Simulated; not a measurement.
Space group P-6 (No. 174). a = 5.320 Å, b = 5.320 Å, c = 5.516 Å, α = 90.00°, β = 90.00°, γ = 120.00°
| atom | site | symmetry | x | y | z |
| --- | --- | --- | --- | --- | --- |
| Na | 1d | -6.. | 0.3333 | 0.6667 | 0.5000 |
| Nb | 1e | -6.. | 0.6667 | 0.3333 | 0.0000 |
| F | 6l | 1 | 0.9642 | 0.3735 | 0.2204 |

Equation of state of this NaNbF$_{6}$ structure (not necessarily the ground state), with shape and atoms relaxed at each volume where symmetry leaves them free. These are results of DFT PBE, scalar-relativistic, plane waves, PAW, not measurements.

Cutoff 420 eV; k points 6×6×4 on the computed 8-atom cell (Γ-centred); Gaussian smearing, width 0.02 eV; no spin polarisation.

| V (Å³/atom) | E − E(largest V) (meV/atom) | P (GPa) | gap on mesh (eV) |
| --- | --- | --- | --- |
| 14.876 | 4.75 | 1.56 | 4.91 |
| 15.383 | 0.89 | 0.94 | 4.92 |
| 15.890 | -1.31 | 0.54 | 4.92 |
| 16.397 | -2.41 | 0.19 | 4.93 |
| 16.904 | -2.62 | -0.03 | 4.94 |
| 17.412 | -2.23 | -0.25 | 4.95 |
| 17.919 | -1.46 | -0.29 | 4.95 |
| 18.595 | 0.00 | -0.44 | 4.95 |

Problem. Fit a third-order Birch–Murnaghan equation, E = E0 + (9V0B0/16)·[(x − 1)³B0' + (x − 1)²(6 − 4x)] with x = (V0/V)^(2/3), to E(V).

Solution. V0 = 16.81 Å³/atom, B0 = 7 GPa, B0' = 10.8. B0' is unusual or poorly fixed by this range.

The cell was found from a structure generator's guess, not taken from experiment.

Cost: one of the runs behind this, the PBE cell relaxation (8 atoms in its input), took 1.9 min (wall time) on one thread of Arm Neoverse V2, with a peak memory of 0.4 GiB. Command: `dft run input.yaml --threads 1 --pin off --max-ram 2560MiB --backend cpu --events-out ev --progress --plain --runs-dir out`. The host was shared, and the program was a development build.
